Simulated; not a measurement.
# Two states of CsMnCl3

```
Cs Mn Cl
1.0
     7.24633    0.00000    0.00000
    -3.62316    6.27551    0.00000
     0.00000    0.00000    6.04800
Cs Mn Cl
2 2 6
Direct
  0.33330 0.66670 0.75000
  0.66660 0.33330 0.25000
  0.00000 0.00000 0.00000
  0.00000 0.00000 0.50000
  0.15752 0.31504 0.25000
  0.84248 0.15752 0.75000
  0.68496 0.84248 0.25000
  0.84248 0.68496 0.75000
  0.15752 0.84248 0.25000
  0.31504 0.15752 0.75000
```

Method: PBE; PAW, plane waves to 420 eV, 4×4×4 Γ-centred mesh, fermi-dirac occupations (width 0.0208 eV), atoms fixed.

State A: Mn3 down, Mn4 up (collinear spin). State B: Mn3 up, Mn4 up (collinear spin).

Question: Compare the two self-consistent states.

Answer: State A is lower by 17.5 meV an atom at zero smearing.

```tsv
state	free energy (meV/atom)	largest moment in a small sphere (μB)	net moment (μB/cell)	gap on mesh (eV)	pressure (GPa)	largest force (eV/Å)
A	0.0	4.25	0.00	2.12	2.2	0.29
B	17.5	4.29	10.00	0.94	2.7	0.33
```

Origin: a known structure type with other elements, at an estimated volume, so it need not be a known compound.

Of two timed runs behind this (inputs of 10 atoms), the shorter took 57 s of wall time and the longer 1.8 min, on 2 threads (processor not recorded). The program was a development build.
